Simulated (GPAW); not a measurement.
Si:

```
Si
1.0
     4.12095    0.00000    0.00000
    -2.06047    3.56885    0.00000
     0.00000    0.00000    2.65479
Si
2
Direct
  0.33333 0.66667 0.50000
  0.66666 0.33334 0.50000
```

The cell was built by a generator and needn't be a form met in nature.

```yaml
Program: GPAW 26.7.0
Task: relaxation of cell and atoms
Functional: LDA
Potentials_or_basis: the program's PAW data sets (release 1.2.1) made for this functional
Cutoff: 600 eV
Basis: pw
k_mesh: 8 × 8 × 10
Occupations: fermi-dirac, width 0.05 eV
Spin: no spin polarisation
```

At the start: pressure -3.0 GPa; volume 19.52 Å³/atom.

Q: How do energy, volume and symmetry change on relaxing?

A: Over 6 steps the energy falls by 6.6 meV/atom and the volume is 18.84 Å³/atom (-3.5 %); space group P6/mmm (No. 191, to 0.05 Å).

Step by step:
| step | energy change (eV) | largest force (eV/Å) | pressure (GPa) | volume (Å³) |
| --- | --- | --- | --- | --- |
| 1 | 0.0000 | 0.0000 | -2.96 | 39.04 |
| 2 | -0.0050 | 0.0000 | -2.35 | 38.74 |
| 3 | -0.0132 | 0.0000 | 0.12 | 37.63 |
| 4 | -0.0132 | 0.0000 | 0.01 | 37.68 |
| 5 | -0.0132 | 0.0000 | -0.01 | 37.68 |
| 6 | -0.0132 | 0.0000 | -0.01 | 37.68 |

Final structure:
```yaml
crystal:
  lattice:
    - [4.07701, 0.00000, 0.00000]
    - [-2.03850, 3.53079, 0.00000]
    - [0.00000, 0.00000, 2.61771]
  atoms:
    - { symbol: Si, position: [0.33333, 0.66667, 0.50000] }
    - { symbol: Si, position: [0.66666, 0.33334, 0.50000] }
```

Caveat: the real-space grid changes only in steps as the cell moves.

The LDA cell relaxation behind this (2 atoms in its input) took 61 s of wall time on one thread of Intel Xeon 6975P-C (Granite Rapids). The host was shared with other jobs.
